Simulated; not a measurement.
Two states of AlN2

```xyz
3
Lattice="3.1331 0.0055 -0.0255 -1.5617 2.6610 0.0250 -0.0408 0.0226 4.9096" Properties=species:S:1:pos:R:3 pbc="T T T"
Al    1.5867    0.8241    2.4759
N    -0.0949    1.9244    1.7568
N     1.5004    0.9671    4.3155
```

Single point with PBE. Cutoff 420 eV, PAW datasets, 7×7×4 (shifted by 0.5, 0.5, 0.5 steps) k mesh, methfessel-paxton filling (width 0.0218 eV).

State A: no moments (collinear spin). State B: N2 up, N3 up (collinear spin).

**Question.** Compare the two self-consistent states.

**Answer.** State B is lower by 112.4 meV an atom at zero smearing.

```json
{"state": "A", "free energy (meV/atom)": "112.3", "largest moment in a small sphere (μB)": "0.00", "net moment (μB/cell)": "0.00", "gap on mesh (eV)": "metal", "pressure (GPa)": "-3.2", "largest force (eV/Å)": "4.28"}
{"state": "B", "free energy (meV/atom)": "0.0", "largest moment in a small sphere (μB)": "1.53", "net moment (μB/cell)": "3.00", "gap on mesh (eV)": "metal", "pressure (GPa)": "3.0", "largest force (eV/Å)": "4.10"}
```

Origin: a cell with a point defect, so it need not be a known compound. Caveats: the k mesh is coarse if the cell is a metal; atoms or cell far from equilibrium; the input typed no starting moments.

Of two timed runs behind this (inputs of 3 atoms), the shorter needed 39 s of wall time and the longer 41 s, on one thread (processor not recorded). The program was a development build.
